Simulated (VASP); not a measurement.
# ZnS: gap at finite temperature by one special displaced supercell

ZnS, P6_3mc (no. 186), 4 atoms in the cell. PBEsol, special (one-shot) thermal displacements in a supercell; PAW potentials Zn, S (PBE set).

Variation: one-shot structures of the same supercell; Supercell: 2 × 2 × 1.

## Input

INCAR.step1:
```
ALGO     = Normal         # electronic algorithm
EDIFF    = 1E-8           # SCF threshold, eV
EDIFFG   = -0.001         # ionic threshold
EFERMI   = MIDGAP       
ENCUT    = 320            # plane-wave cutoff, eV
GGA      = PS             # functional
IBRION   = 2              # ionic algorithm
ISIF     = 3              # what is computed and relaxed
ISMEAR   = 0              # smearing method
LASPH    = T              # aspherical terms in the spheres
LCHARG   = F              # write CHGCAR
LREAL    = F              # projectors in reciprocal space
LWAVE    = F              # write WAVECAR
NELM     = 100            # most SCF steps
NSW      = 60             # ionic steps
PREC     = Accurate       # precision mode
SIGMA    = 0.01           # smearing width, eV
```

INCAR.step2:
```
ALGO = Normal ; EDIFF = 1E-6
EFERMI = MIDGAP ; ENCUT = 320
GGA = PS ; IBRION = 6
ISMEAR = 0 ; KPAR = 2
LASPH = T ; LCHARG = F
LREAL = F ; LWAVE = F
NELM = 100 ; NFREE = 2
NSW = 1 ; PHON_LMC = T
PHON_NSTRUCT = 0 ; PHON_NTLIST = 5
PHON_TLIST = 0.0 150.0 300.0 450.0 600.0 ; POTIM = 0.015
PREC = Accurate ; SIGMA = 0.01
```

INCAR.step3:
```
ALGO = Normal ; EDIFF = 1E-6
EFERMI = MIDGAP ; ENCUT = 320
GGA = PS ; ISMEAR = 0
LASPH = T ; LCHARG = F
LREAL = Auto ; LWAVE = F
NBANDS = 96 ; NCORE = 2
NELM = 100 ; PREC = Normal
SIGMA = 0.01
```

KPOINTS.step1:
```
k-points
0
Gamma
  9 9 5
```

KPOINTS.step2:
```
Automatic mesh
0
Gamma
  2 2 2
  0 0 0
```

POSCAR.step1:
```
ZnS
1.0
    3.8110000000      0.0000000000      0.0000000000
   -1.9055000000      3.3004228138      0.0000000000
    0.0000000000      0.0000000000      6.2340000000
Zn S
2 2
Direct
    0.6666666667      0.3333333333      0.5000000000
    0.3333333333      0.6666666667      0.0000000000
    0.6666666667      0.3333333333      0.8850000000
    0.3333333333      0.6666666667      0.3850000000
```

POSCAR.step2:
```
Zn S
 1.0000000000000000
     7.5642959080424594    0.0000000000000000    0.0000000000000000
    -3.7821479540212297    6.5508724180634772    0.0000000000000000
     0.0000000000000000    0.0000000000000000    6.2103006874943967
 Zn  S
   8   8
Direct
  0.3333333333500015  0.1666666666499985  0.5054783651928579
  0.3333333333500015  0.6666666666499985  0.5054783651928579
  0.8333333333500017  0.1666666666499985  0.5054783651928579
  0.8333333333500017  0.6666666666499985  0.5054783651928579
  0.1666666666499985  0.3333333333500015  0.0054783651928580
  0.1666666666499985  0.8333333333500015  0.0054783651928580
  0.6666666666499985  0.3333333333500015  0.0054783651928580
  0.6666666666499985  0.8333333333500015  0.0054783651928580
  0.3333333333500015  0.1666666666499985  0.8795216348071401
  0.3333333333500015  0.6666666666499985  0.8795216348071401
  0.8333333333500017  0.1666666666499985  0.8795216348071401
  0.8333333333500017  0.6666666666499985  0.8795216348071401
  0.1666666666499985  0.3333333333500015  0.3795216348071400
  0.1666666666499985  0.8333333333500015  0.3795216348071400
  0.6666666666499985  0.3333333333500015  0.3795216348071400
  0.6666666666499985  0.8333333333500015  0.3795216348071400
```

Commands (each step's output is kept before the next begins; the step before writes the POSCAR.T files):
```
cat potpaw_PBE.64/Zn/POTCAR potpaw_PBE.64/S/POTCAR > POTCAR
cp INCAR.step1 INCAR
cp KPOINTS.step1 KPOINTS
cp POSCAR.step1 POSCAR
mpirun -np 8 vasp_std > vasp.out
cp CONTCAR POSCAR
cp INCAR.step2 INCAR
cp KPOINTS.step2 KPOINTS
cp POSCAR.step2 POSCAR
mpirun -np 8 vasp_std > vasp.out
cp INCAR.step3 INCAR
mpirun -np 8 vasp_std > vasp.out
cp POSCAR.T=0. POSCAR
mpirun -np 8 vasp_std > vasp.out
cp POSCAR.T=150. POSCAR
mpirun -np 8 vasp_std > vasp.out
cp POSCAR.T=300. POSCAR
mpirun -np 8 vasp_std > vasp.out
cp POSCAR.T=450. POSCAR
mpirun -np 8 vasp_std > vasp.out
cp POSCAR.T=600. POSCAR
mpirun -np 8 vasp_std > vasp.out
```

## Result

- Zero-point change of the gap (meV): -39
- Gap with the atoms at rest (eV): 2.147
- Atoms: 16

Gap at the supercell's Gamma point:

| T (K) | averaged edges (eV) | extreme levels (eV) | change (meV) |
|---|---|---|---|
| 0 | 2.108 | 2.090 | -38.7 |
| 150 | 2.095 | 2.065 | -52.0 |
| 300 | 2.065 | 2.020 | -81.7 |
| 450 | 2.032 | 1.973 | -114.6 |
| 600 | 1.998 | 1.926 | -148.6 |

Limits: The shift is that of supercells of 16 atoms and isn't converged in their size; the gap is that between states which the supercell folds onto Gamma, and can miss the true band edges; in this polar crystal the coupling to long waves, often the larger part of the shift, is missing.

VASP 6.6.1 took 124 s on 8 cores (AMD EPYC 9R45 (Zen 5)), a shared host.
